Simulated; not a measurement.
ScPt3 in the AuCu3-type structure

Level of theory: DFT, PBE, scalar-relativistic, no spin polarisation; plane waves to 420 eV with PAW datasets, Γ-centred 8×8×8 mesh, 0.05 eV Gaussian smearing; PAW files: the program's generated set soft_2.

```xyz
4
Lattice="4.0064 0.0000 0.0000 0.0000 4.0064 0.0000 0.0000 0.0000 4.0064" Properties=species:S:1:pos:R:3 pbc="T T T"
Sc    0.0000    0.0000    0.0000
Pt    0.0000    2.0032    2.0032
Pt    2.0032    2.0032    0.0000
Pt    2.0032    0.0000    2.0032
```

The start was a prototype's sites filled with these elements; the Crystallography Open Database holds the compound in this structure.

The cell is relaxed to zero pressure at this level.

Path: Γ–X–M–Γ–R–X | R–M, with Γ = (0.000, 0.000, 0.000), X = (0.000, 0.500, 0.000), M = (0.500, 0.500, 0.000), R = (0.500, 0.500, 0.500) in reciprocal vectors of the calculation's cell.

Levels between -6 and 6 eV from the Fermi level at the path's named points:
```tsv
point	below E_F (eV)	above E_F (eV)
Γ	-5.74 -5.74 -5.48 -5.48 -5.48 -2.61 -2.61 -2.61 -0.99 -0.99 -0.01	0.46 0.46 0.46 2.43 2.43 2.43 3.23 3.23 4.26 4.26 4.26
X	-5.54 -5.00 -4.87 -4.15 -3.95 -3.95 -3.48 -3.38 -3.38 -2.66 -2.26 -1.88 -1.88 -1.84 -0.77	0.46 1.72 1.72 2.64 2.78 4.17
M	-5.17 -5.17 -4.43 -4.20 -4.00 -3.90 -3.74 -3.74 -3.34 -3.34 -3.01 -2.35 -2.28 -2.28 -1.57 -1.55 -1.02	1.86 1.86 2.28 2.28 2.81 5.02 5.03
R	-5.58 -3.52 -3.52 -3.52 -2.64 -2.64 -2.64 -2.05 -2.05 -0.21	0.04 0.04 0.04 0.41 0.41 0.41 2.54 2.54 2.54 3.81 3.81
```

By these bands, is it a metal or an insulator, and if it has a gap, where are the band edges on this path?

A metal: bands cross the Fermi level.

With 65 valence electrons in the calculation's cell and no magnetic order, the bands, two electrons each, can't all be full or empty: band theory demands a metal. (Only strong correlation, outside this picture, could make a Mott insulator of it.)

Run time: 22 s on 2 threads of Arm Neoverse V1, on a shared host, peak memory 0.45 GiB.

Spin–orbit coupling, which matters for such heavy elements, is left out. The relaxed cell is 4 % larger in volume than the cell of this structure in the Crystallography Open Database (15.45 Å³/atom, 1967).
